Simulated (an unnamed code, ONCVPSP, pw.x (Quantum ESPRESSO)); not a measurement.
## From atom to crystal: ONCV potential for Ta (Z = 73)

| Item | Value |
| --- | --- |
| Element | tantalum |
| Generator | ONCVPSP 4.0.1 |
| Type | optimised norm-conserving Vanderbilt (ONCV) |
| Functional | PBE |
| Relativity | scalar-relativistic |
| Frozen core | [Kr] 4d10 4f14 |
| Valence charge | 13 |
| Reference configuration | 5s2 5p6 5d3 6s2 |
| Partial waves | 5s+6s: rc 1.60 bohr, ncon 4, nbas 8, qcut 6.9 1/bohr, 2 projectors; 5p: rc 1.60 bohr, ncon 4, nbas 7, qcut 8.2 1/bohr, 2 projectors, debl 0.9 Ha; 5d: rc 2.00 bohr, ncon 4, nbas 8, qcut 5.6 1/bohr, 2 projectors, debl 4 Ha; f scattering state at 0.15 Ha: rc 1.80 bohr, ncon 4, nbas 7, qcut 6.7 1/bohr, 1 projector |
| Local potential | polynomial inside 1.40 bohr (lpopt 5, dvloc0 1 Ha) |
| Core correction | Teter function, fcfact 4.5, rcfact 1.4 |

In the p channel the program set the typed energies aside and used -1.448, 0.250 Ha.

Atomic tests: cutoffs needed: 24 Ha and 29 Ha (the cutoffs (Ha) at which the residual kinetic energy of the hardest occupied pseudo-wave falls to 1 and 0.1 mHa per electron); ghost test: no bound ghost flagged; GHOST(+) flagged for s at 254.3 eV, f at 532.3 eV; largest excitation error: -389 meV (all-electron minus pseudo) for 5s1 5p6 5d3 6s2, out of 4 test configurations.

Crystal test: sc Ta in pw.x 7.5, no spin, 12³ k-points, Fermi–Dirac smearing 0.01 Ry, cutoffs 70/280 Ry. The reference is all-electron LAPW (unnamed code) with the same functional, mesh and smearing; V0 and B0 come from Birch–Murnaghan fits to the pressures at five volumes. Errors are pseudo minus all-electron; Δ is the rms difference of the E(V) curves that follow from these fits, minima aligned, over ±6 % about the mean V0. Mesh and smearing are coarse, so the numbers serve the comparison and aren't converged zero-temperature values; the lattice is a test structure that the element need not adopt.

```
V (Å³/atom)  P all-electron (GPa)  P pseudo (GPa)
     19.357                 10.29           10.52
     19.867                  5.78            5.96
     20.376                  1.79            1.94
     20.885                 -1.75           -1.62
     21.395                 -4.87           -4.77
```

All-electron: a0 = 2.742 Å (V0 = 20.63 Å³/atom), B0 = 143.1 GPa.

Pseudopotential: mean pressure error (GPa): +0.16; a0 (Å): 2.743; a0 error (%): +0.03; B0 error (%): +0.4; Δ (meV/atom): 0.6.

Problem. At the middle volume, how do free energy and pressure move when the wave cutoff is lowered (ecutrho kept at four times it)?

Solution.

| cutoff (Ry) | shift of F (meV/atom) | shift of P (GPa) |
| --- | --- | --- |
| 32 | +2447.5 | -55.11 |
| 42 | +511.5 | -20.10 |
| 56 | +24.9 | -1.84 |

The run at the middle volume (84 k-points, 8 iterations) took about 13 s on one core of a shared host (AMD EPYC 9R14, 96 threads, 370 GiB, load 34).
